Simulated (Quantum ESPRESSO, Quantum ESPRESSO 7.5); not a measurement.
## black phosphorene, 1 layer against a metal electrode: a series in the charge of the slab

Wanted: a table for black phosphorene, 1 layer against a metal electrode against the charge of the slab, and what can be fitted to it.

Calculated with Quantum ESPRESSO 7.5; plane-wave DFT, PBE, GBRV ultrasoft pseudopotentials (geometry by pw.x at PBE-D3(BJ), GBRV ultrasoft).

### 1. The starting structure

The cell holds 4 atoms: 4 P. Cell: a = 4.620 Å, b = 3.300 Å, c = 18.240 Å, α = 90.0°, β = 90.0°, γ = 90.0°. It derives from P. Vacuum lies along c.

Set-up: The slab is relaxed neutral under PBE-D3(BJ), then held. ESM with bc3: vacuum below and a metal electrode about 6 Å above the top atoms. Fermi-Dirac smearing of 0.004 Ry and a dense mesh. Charges are set per cell from the starting area.

Members 2, 3, 4.5, 6, 7 and 8 took the same steps and show in the table alone.

### 2. Variable-cell relaxation of the reference

What the set-up leaves free in this member is relaxed.

Input file ref.relax.in:

```
&control
  prefix = 'ref.relax'
  outdir = './out'
  pseudo_dir = './pseudo'
  nstep = 80
  forc_conv_thr = 0.0004
  calculation = 'vc-relax'
  etot_conv_thr = 1e-06
/
&system
  ibrav = 0
  nat = 4
  ntyp = 1
  ecutwfc = 50
  ecutrho = 250
  vdw_corr = 'grimme-d3'
  dftd3_version = 4
  occupations = 'smearing'
  smearing = 'fd'
  degauss = 0.004
/
&electrons
  conv_thr = 1e-09
  mixing_beta = 0.4
  electron_maxstep = 120
  mixing_mode = 'plain'
/
&ions
/
&cell
  cell_dofree = '2Dxy'
  press_conv_thr = 0.3
/
ATOMIC_SPECIES
  P   30.9738  p_pbe_v1.5.uspp.F.UPF
CELL_PARAMETERS angstrom
  4.62000000000000 0.00000000000000 0.00000000000000
  0.00000000000000 3.30000000000000 0.00000000000000
  0.00000000000000 0.00000000000000 18.24000000000000
ATOMIC_POSITIONS crystal
  P   0.090000000000 0.000000000000 0.438596491228
  P   0.410000000000 0.500000000000 0.444078947368
  P   0.590000000000 0.500000000000 0.555921052632
  P   0.910000000000 0.000000000000 0.561403508772
K_POINTS automatic
  8 8 1 0 0 0
```

Started as:

```sh
$ OMP_NUM_THREADS=1 mpirun -n 4 pw.x -nk 4 -in ref.relax.in > ref.relax.out
```

Output:

```text
Program PWSCF v.7.5 starts
[citation notice left out]

     Parallel version (MPI & OpenMP), running on       4 processor cores
     Number of MPI processes:                 4
     Threads/MPI process:                     1

     MPI processes distributed on     1 nodes
[...]
Current dimensions of program PWSCF are:
     Max number of different atomic species (ntypx) = 10
     Max number of k-points (npk) =  40000
     Max angular momentum in pseudopotentials (lmaxx) =  4
     Message from routine setup:
     using ibrav=0 with symmetry is DISCOURAGED, use correct ibrav instead

     K-points division:     npool     =       4
     Subspace diagonalization in iterative solution of the eigenvalue problem:
     a serial algorithm will be used

     G-vector sticks info
     --------------------
     sticks:   dense  smooth     PW     G-vecs:    dense   smooth      PW
     Sum        1073     871    259               125185    89625   14423

     Using Slab Decomposition

     bravais-lattice index     =            0
     lattice parameter (alat)  =       8.7305  a.u.
     unit-cell volume          =    1876.6244 (a.u.)^3
     number of atoms/cell      =            4
     number of atomic types    =            1
     number of electrons       =        20.00
     number of Kohn-Sham states=           14
     kinetic-energy cutoff     =      50.0000  Ry
     charge density cutoff     =     250.0000  Ry
     scf convergence threshold =      1.0E-09
     mixing beta               =       0.4000
     number of iterations used =            8  plain     mixing
     energy convergence thresh.=      1.0E-06
     force convergence thresh. =      4.0E-04
     press convergence thresh. =      3.0E-01
     Exchange-correlation=  SLA  PW   PBX  PBC
                           (   1   4   3   4   0   0   0)
     nstep                     =           80

     celldm(1)=   8.730535  celldm(2)=   0.000000  celldm(3)=   0.000000
     celldm(4)=   0.000000  celldm(5)=   0.000000  celldm(6)=   0.000000

     crystal axes: (cart. coord. in units of alat)
               a(1) = (   1.000000   0.000000   0.000000 )
               a(2) = (   0.000000   0.714286   0.000000 )
               a(3) = (   0.000000   0.000000   3.948052 )

     reciprocal axes: (cart. coord. in units 2 pi/alat)
               b(1) = (  1.000000  0.000000  0.000000 )
               b(2) = (  0.000000  1.400000  0.000000 )
               b(3) = (  0.000000  0.000000  0.253289 )

     PseudoPot. # 1 for P  read from file:
     ./pseudo/p_pbe_v1.5.uspp.F.UPF
     Pseudo is Ultrasoft + core correction, Zval =  5.0
     Generated by new atomic code, or converted to UPF format
     Using radial grid of  903 points,  6 beta functions with:
                l(1) =   0
                l(2) =   0
                l(3) =   1
                l(4) =   1
                l(5) =   2
                l(6) =   2
     Q(r) pseudized with  8 coefficients,  rinner =    1.300   1.300   1.300
                                                       1.300   1.300

     atomic species   valence    mass     pseudopotential
     P                 5.00    30.97380     P ( 1.00)

      4 Sym. Ops., with inversion, found

   Cartesian axes

     site n.     atom                  positions (alat units)
         1        P      tau(   1) = (   0.0900000   0.0000000   1.7316017  )
         2        P      tau(   2) = (   0.4100000   0.3571429   1.7532468  )
         3        P      tau(   3) = (   0.5900000   0.3571429   2.1948052  )
         4        P      tau(   4) = (   0.9100000   0.0000000   2.2164502  )

     --------------------------------------------
     DFT-D3 Dispersion Correction (3-body terms):
     --------------------------------------------
       Reference C6 values for interpolation:

         atom   Coordination number   C6
         P          0.000           383.38
         P          0.995           361.25
         P          2.010           351.11
         P          2.986           303.38

       Values used:

         atom   Coordination number  R0_AB[au]  C6      C8
         P          3.642            3.309    303.38  16807.35
         P          3.673            3.309    303.38  16807.28
         P          3.673            3.309    303.38  16807.28
         P          3.642            3.309    303.38  16807.35

         Molecular C6 ( Ry / a.u.^6 ) =      4854.12

     number of k points=    25  Fermi-Dirac smearing, width (Ry)=  0.0040
                       cart. coord. in units 2pi/alat
        k(    1) = (   0.0000000   0.0000000   0.0000000), wk =   0.0312500
        k(    2) = (   0.0000000   0.1750000   0.0000000), wk =   0.0625000
        k(    3) = (   0.0000000   0.3500000   0.0000000), wk =   0.0625000
        k(    4) = (   0.0000000   0.5250000   0.0000000), wk =   0.0625000
        k(    5) = (   0.0000000  -0.7000000   0.0000000), wk =   0.0312500
        k(    6) = (   0.1250000   0.0000000   0.0000000), wk =   0.0625000
        k(    7) = (   0.1250000   0.1750000   0.0000000), wk =   0.1250000
        k(    8) = (   0.1250000   0.3500000   0.0000000), wk =   0.1250000
        k(    9) = (   0.1250000   0.5250000   0.0000000), wk =   0.1250000
        k(   10) = (   0.1250000  -0.7000000   0.0000000), wk =   0.0625000
[...]
k(   25) = (  -0.5000000  -0.7000000   0.0000000), wk =   0.0312500

     Dense  grid:   125185 G-vectors     FFT dimensions: (  45,  32, 180)

     Smooth grid:    89625 G-vectors     FFT dimensions: (  40,  30, 160)

     Estimated max dynamical RAM per process >     200.28 MB

     Estimated total dynamical RAM >     709.42 MB

     Initial potential from superposition of free atoms

     starting charge      19.9994, renormalised to      20.0000

     negative rho (up, down):  8.289E-05 0.000E+00
     Starting wfcs are   16 randomized atomic wfcs

     total cpu time spent up to now is        2.3 secs

     per-process dynamical memory:    95.7 Mb

     Self-consistent Calculation

     iteration #  1     ecut=    50.00 Ry     beta= 0.40
     Davidson diagonalization with overlap
     ethr =  1.00E-02,  avg # of iterations =  3.2

     Threshold (ethr) on eigenvalues was too large:
     Diagonalizing with lowered threshold

     Davidson diagonalization with overlap
     ethr =  3.10E-04,  avg # of iterations =  2.6

     negative rho (up, down):  9.367E-06 0.000E+00

     total cpu time spent up to now is        4.5 secs

     total energy              =     -62.12731291 Ry
     estimated scf accuracy    <       0.06380811 Ry

[...]
atom    3 type  1   force =    -0.00542454   -0.00000000    0.01496744
     atom    4 type  1   force =     0.00377776    0.00000000   -0.03060989

     Total force =     0.049085     Total SCF correction =     0.000024

     Computing stress (Cartesian axis) and pressure

     negative rho (up, down):  1.347E-04 0.000E+00
          total   stress  (Ry/bohr**3)                   (kbar)     P=       -4.89
  -0.00003307   0.00000000  -0.00000299           -4.86        0.00       -0.44
   0.00000000  -0.00002988   0.00000000            0.00       -4.40        0.00
  -0.00000299   0.00000000  -0.00003672           -0.44        0.00       -5.40

     Energy error            =      4.6E-03 Ry
     Gradient error          =      3.1E-02 Ry/Bohr
     Cell gradient error     =      4.9E+00 kbar

     number of scf cycles    =   2
     number of bfgs steps    =   1

     enthalpy           old  =     -62.1267731580 Ry
     enthalpy           new  =     -62.1314036987 Ry

     CASE: enthalpy          _new < enthalpy          _old

     new trust radius        =       0.0641226907 bohr
     new conv_thr            =       0.0000000008 Ry

     new unit-cell volume =   1867.18858 a.u.^3 (   276.68880 Ang^3 )
     density =      0.74355 g/cm^3

CELL_PARAMETERS (angstrom)
   4.607981477   0.000000000   0.000000000
   0.000000000   3.291971172   0.000000000
   0.000000000   0.000000000  18.240000000

ATOMIC_POSITIONS (crystal)
P                0.0888753645        0.0000000000        0.4416822395
P                0.4119114722        0.5000000000        0.4423047544
P                0.5880885278        0.5000000000        0.5576952456
P                0.9111246355        0.0000000000        0.5583177605

[...]
NEW-OLD atomic charge density approx. for the potential
     New effective cutoffs (rho, wfc):  251.15   50.25

     negative rho (up, down):  1.630E-04 0.000E+00

     total cpu time spent up to now is       31.7 secs

     per-process dynamical memory:   101.6 Mb

     Self-consistent Calculation

     iteration #  1     ecut=    50.00 Ry     beta= 0.40
     Davidson diagonalization with overlap
     ethr =  1.00E-06,  avg # of iterations = 10.5

     negative rho (up, down):  1.378E-04 0.000E+00

     total cpu time spent up to now is       34.2 secs

     total energy              =     -62.13460065 Ry
     estimated scf accuracy    <       0.00066029 Ry

[...]
iteration #  8     ecut=    50.00 Ry     beta= 0.40
[...]
negative rho (up, down):  1.348E-04 0.000E+00

[...]
End of self-consistent calculation

[...]
the Fermi energy is    -1.2747 ev

!    total energy              =     -62.13476209 Ry
     estimated scf accuracy    <          2.3E-10 Ry
     smearing contrib. (-TS)   =      -0.00000150 Ry
     internal energy E=F+TS    =     -62.13476059 Ry

     The total energy is F=E-TS. E is the sum of the following terms:
     one-electron contribution =    -308.21625379 Ry
     hartree contribution      =     157.53284008 Ry
     xc contribution           =     -23.57892390 Ry
     ewald contribution        =     112.19717689 Ry
     DFT-D3 Dispersion         =      -0.06959987 Ry

     convergence has been achieved in   8 iterations

     negative rho (up, down):  1.348E-04 0.000E+00

     Forces acting on atoms (cartesian axes, Ry/au):

     atom    1 type  1   force =    -0.00222084    0.00000000    0.00904669
     atom    2 type  1   force =     0.00166682    0.00000000    0.00019702
     atom    3 type  1   force =    -0.00166682    0.00000000   -0.00019702
     atom    4 type  1   force =     0.00222084    0.00000000   -0.00904669

     Total force =     0.013386     Total SCF correction =     0.000012

     Computing stress (Cartesian axis) and pressure

     negative rho (up, down):  1.348E-04 0.000E+00
          total   stress  (Ry/bohr**3)                   (kbar)     P=       -3.73
  -0.00003344   0.00000000   0.00000123           -4.92        0.00        0.18
   0.00000000  -0.00002246   0.00000000            0.00       -3.30        0.00
   0.00000123   0.00000000  -0.00002013            0.18        0.00       -2.96

     Energy error            =      3.4E-03 Ry
     Gradient error          =      9.0E-03 Ry/Bohr
     Cell gradient error     =      4.9E+00 kbar

     number of scf cycles    =   3
     number of bfgs steps    =   2

     enthalpy           old  =     -62.1314036987 Ry
     enthalpy           new  =     -62.1347620872 Ry

     CASE: enthalpy          _new < enthalpy          _old

     new trust radius        =       0.0261129238 bohr
     new conv_thr            =       0.0000000002 Ry

     new unit-cell volume =   1862.40525 a.u.^3 (   275.97998 Ang^3 )
     density =      0.74546 g/cm^3

CELL_PARAMETERS (angstrom)
   4.601150368   0.000000000   0.000000000
   0.000000000   3.288412765   0.000000000
   0.000000000   0.000000000  18.240000000

ATOMIC_POSITIONS (crystal)
P                0.0883660351        0.0000000000        0.4424288181
P                0.4124262928        0.5000000000        0.4421041552
P                0.5875737072        0.5000000000        0.5578958448
P                0.9116339649        0.0000000000        0.5575711819

[...]
NEW-OLD atomic charge density approx. for the potential
     New effective cutoffs (rho, wfc):  251.69   50.39

     negative rho (up, down):  1.425E-04 0.000E+00

     total cpu time spent up to now is       44.9 secs

     per-process dynamical memory:   101.6 Mb

[...]
!    total energy              =     -62.13509492 Ry
[...]
Total force =     0.005695     Total SCF correction =     0.000008
[...]
number of bfgs steps    =   3
[...]
new trust radius        =       0.0083990365 bohr
[...]
!    total energy              =     -62.13518340 Ry
[...]
Total force =     0.004502     Total SCF correction =     0.000010
[...]
number of bfgs steps    =   4
[...]
WARNING: bfgs curvature condition failed, Theta= 0.972
     new trust radius        =       0.0092408996 bohr
[...]
!    total energy              =     -62.13526380 Ry
[...]
Total force =     0.003510     Total SCF correction =     0.000013
[...]
number of bfgs steps    =   5
[...]
new trust radius        =       0.0138649815 bohr
[...]
!    total energy              =     -62.13535895 Ry
[...]
Total force =     0.003206     Total SCF correction =     0.000004
[...]
number of bfgs steps    =   6
[...]
new trust radius        =       0.0208064411 bohr
[...]
!    total energy              =     -62.13546661 Ry
[...]
Total force =     0.004167     Total SCF correction =     0.000005
[...]
number of bfgs steps    =   7
[...]
new trust radius        =       0.0312317231 bohr
[...]
!    total energy              =     -62.13587333 Ry
[...]
Total force =     0.003778     Total SCF correction =     0.000015
[...]
number of bfgs steps    =  11
[...]
new trust radius        =       0.0374183010 bohr
[...]
!    total energy              =     -62.13597169 Ry
[...]
Total force =     0.002068     Total SCF correction =     0.000011
[...]
number of bfgs steps    =  12
[...]
new trust radius        =       0.0126090932 bohr
[...]
Self-consistent Calculation

     iteration #  1     ecut=    50.00 Ry     beta= 0.40
[...]
[key lines of the parts left out:]
the Fermi energy is    -1.1463 ev
convergence has been achieved in   7 iterations
```

Wall time 4.2 min (4 MPI ranks of Intel Xeon Platinum 8559C (Emerald Rapids), shared host); peak memory 0.93 GiB; 17 min of CPU time.

The steps of the relaxation:

```tsv
step	energy less that of the first step (eV)	largest force (eV/Å)	volume (Å³)
1	0.0000	1.0991	278.09
2	-0.0630	0.7930	277.59
3	-0.1087	0.2395	276.69
4	-0.1132	0.0977	275.98
5	-0.1144	0.0667	275.56
6	-0.1155	0.0523	275.11
7	-0.1168	0.0561	274.47
8	-0.1183	0.0580	273.53
9	-0.1198	0.0920	272.18
10	-0.1213	0.1262	270.26
11	-0.1224	0.1160	269.01
12	-0.1238	0.0687	267.85
13	-0.1252	0.0332	267.03
14	-0.1257	0.0544	267.14
15	-0.1264	0.0753	267.45
16	-0.1270	0.0653	267.58
17	-0.1274	0.0306	267.33
18	-0.1274	0.0053	267.02
19	-0.1274	0.0019	266.91
20	-0.1274	0.0018	266.91
```

```tsv
cell as run	before	after	change
a (Å)	4.620	4.439	-3.9 %
b (Å)	3.300	3.297	-0.1 %
```

The atoms that moved most (Å, along periodic axes as changes of fractional coordinates times the final cell, across vacuum about the mean position):

```tsv
atom	dx	dy	dz	length
P1	-0.033	0.000	0.059	0.067
P4	0.033	0.000	-0.059	0.067
P2	0.033	0.000	-0.041	0.053
P3	-0.033	0.000	0.041	0.053
```

 The last row is no step: it is a fresh SCF in the final cell with a new plane-wave basis, +0 meV from the row before.

Read from the output:

```
free energy  : -845.4052 eV
Fermi energy : -1.117 eV
```

(Part 1 of 3 ends here.)

[Logs are printed without paths, hosts, clocks, repeated set-up lines and the standing remarks that a program may print on its own settings, such as how far it seeks lower states.]

[Hosts, paths, dates, database ids (printed as entryN), source tags and the programs' standing remarks are cut or masked in the printed files.]

[Maps of the electrostatic potential energy from the unnamed code leave out the sawtooth potential of an applied field or a dipole correction, so their vacuum need not be flat; planar profiles and work functions include it.]
